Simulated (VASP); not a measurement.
# InGa3As4 (Amm2) in VASP: band structure with PBEsol

Aim: the band structure of InGa3As4 with PBEsol.

All numbers are computed with VASP 6.6.1; they aren't measurements. Logs are shortened: lines on timing, memory, paths and dates and some standing lists are left out, and cuts for length are marked.

## Step 1: Starting point

Symmetry: Amm2, No. 38, orthorhombic system. Conventional cell: a = 4.077 Å, b = 8.168 Å, c = 11.565 Å, α = 90.00°, β = 90.00°, γ = 90.00°. Around In (site symmetry mm2) lie 4 As at 2.57 to 2.59 Å. Ga (site symmetry m) is surrounded by 4 As at 2.44 to 2.50 Å. Ga (site symmetry mm2) is surrounded by 4 As at 2.47 to 2.50 Å. As (site symmetry m) is surrounded by 3 Ga at 2.47 Å and 1 In at 2.59 Å. Around As (site symmetry mm2) lie 4 Ga at 2.50 Å. Around As (site symmetry mm2) lie 2 Ga at 2.44 Å and 2 In at 2.57 Å.

The cell was built by a generator and needn't be a form met in nature.

## Step 2: Band structure, PBEsol

INCAR reads:

```
PREC = Accurate
ENCUT = 520
EDIFF = 1E-6
ISMEAR = 0
SIGMA = 0.03
LREAL = False
LASPH = True
NELM = 80
ALGO = Normal
ISIF = 2
LWAVE = False
LCHARG = False
GGA = PS
NBANDS = 86
ICORELEVEL = 1
KPAR = 4
```

KPOINTS reads:

```
Automatic mesh
0
Gamma
  6 6 6
```

POSCAR reads:

```
InGa3As4                                
1.0
   -5.7658329811      5.7658329811      0.0000000000
   -5.7707605794     -0.0049275984      5.7826719352
    0.0049275984      5.7707605794      5.7826719352
  In              Ga              As            
     2     6     8
Direct
     0.9992587326743214    0.0007412673256786    0.0007412673256786
     0.4992587326743214    0.0007412673256786    0.0007412673256786
     0.0000921917051316    0.4997094372400328    0.0001061793496969
     0.0000921917051316    0.0001061793496969    0.4997094372400328
     0.5000921917051316    0.4997094372400328    0.0001061793496969
     0.5000921917051316    0.0001061793496969    0.4997094372400328
     0.9998994311260020    0.5001005688739980    0.5001005688739980
     0.4998994311260020    0.5001005688739980    0.5001005688739980
     0.8702094808368818    0.8702051325486969    0.3893759057775396
     0.3702094808368818    0.8702051325486969    0.3893759057775396
     0.8750312627217042    0.3749687372782959    0.3749687372782959
     0.8852072283939386    0.8647927716060614    0.8647927716060614
     0.3750312627217041    0.3749687372782959    0.3749687372782959
     0.3852072283939386    0.8647927716060614    0.8647927716060614
     0.8702094808368818    0.3893759057775396    0.8702051325486969
     0.3702094808368818    0.3893759057775396    0.8702051325486969
```

KPOINTS_OPT reads:

```
explicit points
6
Reciprocal
 0.0000000000  0.0000000000  0.0000000000 1
 0.3750000000  0.3750000000  0.7500000000 1
 0.5000000000  0.5000000000  0.5000000000 1
 0.6250000000  0.2500000000  0.6250000000 1
 0.5000000000  0.2500000000  0.7500000000 1
 0.5000000000  0.0000000000  0.5000000000 1
```

Potentials or basis: VASP PAW PBE potentials, release 64 (In_d, Ga_d, As).

The run is started by

```console
$ cat potpaw_PBE.64/In_d/POTCAR potpaw_PBE.64/Ga_d/POTCAR potpaw_PBE.64/As/POTCAR > POTCAR
$ mpirun -np 4 vasp_std > vasp.out
```

OUTCAR:

```text
PREC = Accurate
   ENCUT = 520
   EDIFF = 1E-6
   ISMEAR = 0
   LREAL = False
   LASPH = True
   NELM = 80
   ISIF = 2
   GGA = PS

 ion  position               nearest neighbor table
   1  0.999  0.001  0.001-  12 2.57  14 2.57   9 2.59  15 2.59
   2  0.499  0.001  0.001-  14 2.57  12 2.57  10 2.59  16 2.59
   3  0.000  0.500  0.000-  12 2.44  15 2.47  16 2.47  11 2.50
   4  0.000  0.000  0.500-  12 2.44   9 2.47  10 2.47  11 2.50
   5  0.500  0.500  0.000-  14 2.44  16 2.47  15 2.47  13 2.50
   6  0.500  0.000  0.500-  14 2.44  10 2.47   9 2.47  13 2.50
[... 8 lines left out ...]
  15  0.870  0.389  0.870-   3 2.47   5 2.47   7 2.47   1 2.59
  16  0.370  0.389  0.870-   5 2.47   3 2.47   8 2.47   2 2.59

  LATTYP: Found a body centered orthorhombic cell.
 ALAT       =     8.1541192002
 B/A-ratio  =     1.0017092408
 C/A-ratio  =     1.4183437336

  Lattice vectors:

 A1 = (   0.0049275984,   5.7707605794,   5.7826719352)
 A2 = (  -0.0049275983,  -5.7707605795,   5.7826719352)
 A3 = (   5.7707605794,   0.0049275984,  -5.7826719352)

Analysis of symmetry for initial positions (statically):
=====================================================================
 Subroutine PRICEL returns following result:

  LATTYP: Found a base centered orthorhombic cell.
 ALAT       =     8.1680565531
 B/A-ratio  =     1.4159235793
 C/A-ratio  =     0.4991468379

  Lattice vectors:

 A1 = (  -2.8878440889,  -2.8878440889,  -5.7826719352)
 A2 = (  -2.8878440888,  -2.8878440889,   5.7826719352)
 A3 = (  -2.8829164906,   2.8829164905,   0.0000000000)

   2 primitive cells build up your supercell.

 Routine SETGRP: Setting up the symmetry group for a
 body centered orthorhombic supercell.

 Subroutine GETGRP returns: Found  4 space group operations
 (whereof  4 operations were pure point group operations)
 out of a pool of  8 trial point group operations.

The static configuration has the point symmetry C_2v.

Analysis of symmetry for dynamics (positions and initial velocities):
=====================================================================
 Subroutine PRICEL returns following result:

  LATTYP: Found a base centered orthorhombic cell.
 ALAT       =     8.1680565531
 B/A-ratio  =     1.4159235793
 C/A-ratio  =     0.4991468379

  Lattice vectors:

 A1 = (  -2.8878440889,  -2.8878440889,  -5.7826719352)
 A2 = (  -2.8878440888,  -2.8878440889,   5.7826719352)
 A3 = (  -2.8829164906,   2.8829164905,   0.0000000000)

   2 primitive cells build up your supercell.

 Routine SETGRP: Setting up the symmetry group for a
 body centered orthorhombic supercell.

 Subroutine GETGRP returns: Found  4 space group operations
 (whereof  4 operations were pure point group operations)
 out of a pool of  8 trial point group operations.

The dynamic configuration has the point symmetry C_2v.

 Subroutine INISYM returns: Found  4 space group operations
 (whereof  4 operations are pure point group operations),
 and found     2 'primitive' translations

----------------------------------------------------------------------------------------

                                     Primitive cell

  volume of cell :     192.5725

  direct lattice vectors                    reciprocal lattice vectors
    -2.887844089 -2.887844089 -5.782671935    -0.086569770 -0.086569770 -0.086465220
    -2.887844089 -2.887844089  5.782671935    -0.086569770 -0.086569770  0.086465220
    -2.882916491  2.882916491  0.000000000    -0.173435478  0.173435478  0.000000000

  length of vectors
     7.079447837  7.079447837  4.077059600     0.149882903  0.149882903  0.245274805

  position of ions in fractional coordinates (direct lattice)
     0.999258733  0.000741267  0.000000000
     0.999893821  0.499709437  0.500000000
[... 40 lines left out ...]
 ===========================================

 Found     46 irreducible k-points:

 Following reciprocal coordinates:
            Coordinates               Weight
  0.000000  0.000000  0.000000      1.000000
  0.166667  0.000000  0.000000      4.000000
  0.333333  0.000000  0.000000      4.000000
  0.500000 -0.000000 -0.000000      2.000000
  0.000000  0.166667 -0.000000      4.000000
  0.166667  0.166667  0.000000      4.000000
[... 16 lines left out ...]
  0.500000  0.166667  0.166667      4.000000
 -0.333333  0.166667  0.166667      4.000000
 [... further k-points ...]
   k-points           NKPTS =     46   k-points in BZ     NKDIM =     46   number of bands    NBANDS=     86
   number of dos      NEDOS =    301   number of ions     NIONS =     16
   total plane-waves  NPLWV = 262144
   dimension x,y,z NGX =    64 NGY =   64 NGZ =   64
   dimension x,y,z NGXF=   128 NGYF=  128 NGZF=  128
   ions per type =               2   6   8
   NGX,Y,Z   is equivalent  to a cutoff of  13.05, 13.02, 13.02 a.u.
   NGXF,Y,Z  is equivalent  to a cutoff of  26.10, 26.05, 26.05 a.u.
 SYSTEM =  unknown system
   PREC   = accura    normal or accurate (medium, high low for compatibility)
   ISTART =      0    job   : 0-new  1-cont  2-samecut
   ICHARG =      2    charge: 1-file 2-atom 10-const
   ISPIN  =      1    spin polarized calculation?
   LNONCOLLINEAR =      F non collinear calculations
   LSORBIT =      F    spin-orbit coupling
   LASPH  =      T    aspherical Exc in radial PAW
   ENCUT  =  520.0 eV  38.22 Ry    6.18 a.u.  15.16 15.19 15.19*2*pi/ulx,y,z
   NELM   =     80;   NELMIN=  2; NELMDL= -5     # of ELM steps
   EDIFF  = 0.1E-05   stopping-criterion for ELM
   LREAL  =      F    real-space projection
   EDIFFG = 0.1E-04   stopping-criterion for IOM
   NSW    =      0    number of steps for IOM
   IBRION =     -1    ionic relax: 0-MD 1-quasi-New 2-CG
   NFREE  =      0    steps in history (QN), initial steepest desc. (CG)
   ISIF   =      2    stress and relaxation
   ISYM   =      2    0-nonsym 1-usesym 2-fastsym
   POTIM  = 0.5000    time-step for ionic-motion
   TEBEG  =    0.0;   TEEND  =   0.0 temperature during run
   PSTRESS=    0.0 pullay stress
   NELECT =     144.0000    total number of electrons
   NUPDOWN=      -1.0000    fix difference up-down
   EMIN   =  10.00;   EMAX   =-10.00  energy-range for DOS
   EFERMI =   0.00;   METHOD = LEGACY
   ISMEAR =     0;   SIGMA  =   0.03  broadening in eV -4-tet -1-fermi 0-gaus
   EFERMI_NEDOS =   21; number of points for ismear=-14 and -15
   IALGO  =     38    algorithm
   IMIX   =      4    mixing-type and parameters
     AMIX     =   0.40;   BMIX     =  1.00
     AMIX_MAG =   1.60;   BMIX_MAG =  1.00
  volume/ion in A,a.u.               =      24.07       162.44
  Fermi-wavevector in a.u.,A,eV,Ry     =   1.179381  2.228707 18.924889  1.390940
  Thomas-Fermi vector in A             =   2.315693
   LORBIT       =      0    0 simple, 1 ext, 2 COOP (PROOUT), +10 PAW based schemes
   GGA     = PS    functional components
   LHFCALC =     F    Hartree Fock is set to
   AEXX    =    0.0000 exact exchange contribution
   IVDW    =     0    specifies the selected vdW correction
   LEPSILON=     F    determine dielectric tensor
   LRPA    =     F    only Hartree local field effects (RPA)
 non-spin polarized calculation
 Gauss-broadening in eV      SIGMA  =   0.03
  energy-cutoff  :      520.00
  volume of cell :      385.15
 maximum number of plane-waves:     10417
 NGX is ok and might be reduce to    64
   NGX = 31   NGY = 31   NGZ = 31

 number of electron     143.9999927 magnetization

 Free energy of the ion-electron system (eV)
  ---------------------------------------------------
  ext. energy  EPLUGINS =         0.00000000
  ---------------------------------------------------
  free energy    TOTEN  =       -71.19765861 eV

  energy without entropy =      -71.19759932  energy(sigma->0) =      -71.19762897

 the core state eigenenergies are
   1-  1s -27739.5212  2s  -4146.0607  2p  -3720.0408  3s   -779.9837  3p   -640.5382
       3d   -424.2118  4s   -111.2500  4p    -69.7206
   2-  1s -27739.5212  2s  -4146.0607  2p  -3720.0408  3s   -779.9837  3p   -640.5382
       3d   -424.2118  4s   -111.2500  4p    -69.7206
   3-  1s -10220.5255  2s  -1253.9109  2p  -1090.3790  3s   -139.8037  3p    -90.5306

   4-  1s -10220.5255  2s  -1253.9109  2p  -1090.3790  3s   -139.8037  3p    -90.5306

   5-  1s -10220.5255  2s  -1253.9109  2p  -1090.3790  3s   -139.8037  3p    -90.5306
[... 9 lines left out ...]
  10-  1s -11708.0126  2s  -1476.5956  2p  -1293.4215  3s   -180.5649  3p   -123.9447
       3d    -30.9725
  11-  1s -11708.2647  2s  -1476.8266  2p  -1293.6556  3s   -180.7577  3p   -124.1360
       3d    -31.1576
  12-  1s -11707.7636  2s  -1476.3661  2p  -1293.1891  3s   -180.3695  3p   -123.7507
       3d    -30.7841
  13-  1s -11708.2647  2s  -1476.8266  2p  -1293.6556  3s   -180.7577  3p   -124.1360
       3d    -31.1576
  14-  1s -11707.7636  2s  -1476.3661  2p  -1293.1891  3s   -180.3695  3p   -123.7507
       3d    -30.7841
  15-  1s -11708.0126  2s  -1476.5956  2p  -1293.4215  3s   -180.5649  3p   -123.9447
       3d    -30.9725
  16-  1s -11708.0126  2s  -1476.5956  2p  -1293.4215  3s   -180.5649  3p   -123.9447
       3d    -30.9725

 E-fermi :   3.9396     XC(G=0):  -9.5979

 val. band max:        3.9095093135   @ k =   0.0000   0.0000   0.0000
 cond. band min:       3.9693461526   @ k =   0.0000   0.0000   0.0000
 fundamental gap:      0.0598368390
 Fermi energy:         3.9395594752

 k-point     1 :       0.0000    0.0000    0.0000
  band No.  band energies     occupation
      1     -10.9844      2.00000
      2     -10.9842      2.00000
      3     -10.9835      2.00000
      4     -10.9601      2.00000
      5     -10.9537      2.00000
      6     -10.9512      2.00000
[... 2077 lines left out ...]
     83       7.9444      0.00000
     84       8.2673      0.00000

 [... further k-points ...]

 [bands above 84 left out]

------------------------ aborting loop because EDIFF is reached ----------------------------------------

  FORCE on cell =-STRESS in cart. coord.  units (eV):
  Direction    XX          YY          ZZ          XY          YZ          ZX
  --------------------------------------------------------------------------------------
  -------------------------------------------------------------------------------------
  Total        0.0029901      0.0029901      0.0259287     -0.0095124     -0.0000000      0.0000000
  in kB        0.0124386      0.0124386      0.1078615     -0.0395711     -0.0000000      0.0000000
  external PRESSURE =       0.0442462 kB  Pullay stress =       0.0000000 kB

 VOLUME and BASIS-vectors are now :
 -----------------------------------------------------------------------------
  energy-cutoff  :      520.00
  volume of cell :      385.15
      direct lattice vectors                 reciprocal lattice vectors
    -5.765832981  5.765832981  0.000000000    -0.086717739  0.086717739 -0.086465220
    -5.770760579 -0.004927598  5.782671935    -0.086569770 -0.086569770  0.086465220
     0.004927598  5.770760579  5.782671935     0.086569770  0.086569770  0.086465220

 POSITION                                       TOTAL-FORCE (eV/Angst)
 -----------------------------------------------------------------------------------
     -5.76583      5.76583      0.00857         0.000000     -0.000000      0.002361
     -2.88292      2.88292      0.00857         0.000000     -0.000000      0.002361
     -2.88423     -0.00132      2.89027         0.000193      0.000193      0.003150
      0.00132      2.88423      2.89027        -0.000193     -0.000193      0.003150
     -5.76715      2.88160      2.89027         0.000193      0.000193      0.003150
     -2.88160      5.76715      2.89027        -0.000193     -0.000193      0.003150
[... 8 lines left out ...]
     -7.26019     10.03731      7.28374         0.000191      0.000191     -0.003797
     -4.37727      7.15439      7.28374         0.000191      0.000191     -0.003797
 -----------------------------------------------------------------------------------
    total drift:                               -0.000001      0.000001      0.001029

  FREE ENERGIE OF THE ION-ELECTRON SYSTEM (eV)
  ---------------------------------------------------
  free  energy   TOTEN  =       -71.1976586133 eV

  energy  without entropy=      -71.1975993215  energy(sigma->0) =      -71.19762897
```

Run time: 13 min. Hardware: 4 MPI ranks of Intel Xeon Platinum 8259CL at 2.50GHz (Skylake/Cascade Lake), shared host; peak memory 1.8 GiB.

What came out:

```
Free energy             : -71.1977 eV
Pressure                : 0.0 GPa
Largest force           : 0.004 eV/Å
Band gap on the k mesh  : 0.06 eV
Band gap along the path : 0.06 eV
```

Forces in eV/Å, atoms in the order of the input:
```
In   0.000  0.000  0.002
In   0.000  0.000  0.002
Ga   0.000  0.000  0.003
Ga   0.000  0.000  0.003
Ga   0.000  0.000  0.003
Ga   0.000  0.000  0.003
Ga   0.000  0.000  0.001
Ga   0.000  0.000  0.001
As   0.000  0.000 -0.004
As   0.000  0.000 -0.004
As   0.000  0.000  0.000
As   0.000  0.000 -0.002
As   0.000  0.000  0.000
As   0.000  0.000 -0.002
As   0.000  0.000 -0.004
As   0.000  0.000 -0.004
```

Core levels (eV, on the scale of the bands):
| atom | levels |
| --- | --- |
| 1 In | 1s -27739.5, 2s -4146.1, 2p -3720.0, 3s -780.0, 3p -640.5, 3d -424.2, 4s -111.2, 4p -69.7 |
| 2 In | 1s -27739.5, 2s -4146.1, 2p -3720.0, 3s -780.0, 3p -640.5, 3d -424.2, 4s -111.2, 4p -69.7 |
| 3 Ga | 1s -10220.5, 2s -1253.9, 2p -1090.4, 3s -139.8, 3p -90.5 |
| 4 Ga | 1s -10220.5, 2s -1253.9, 2p -1090.4, 3s -139.8, 3p -90.5 |
| 5 Ga | 1s -10220.5, 2s -1253.9, 2p -1090.4, 3s -139.8, 3p -90.5 |
| 6 Ga | 1s -10220.5, 2s -1253.9, 2p -1090.4, 3s -139.8, 3p -90.5 |

Caveat: the PAW data sets were made with another functional, which shifts forces and pressure a little; spin-orbit coupling is left out, which moves the levels of the heavy elements.
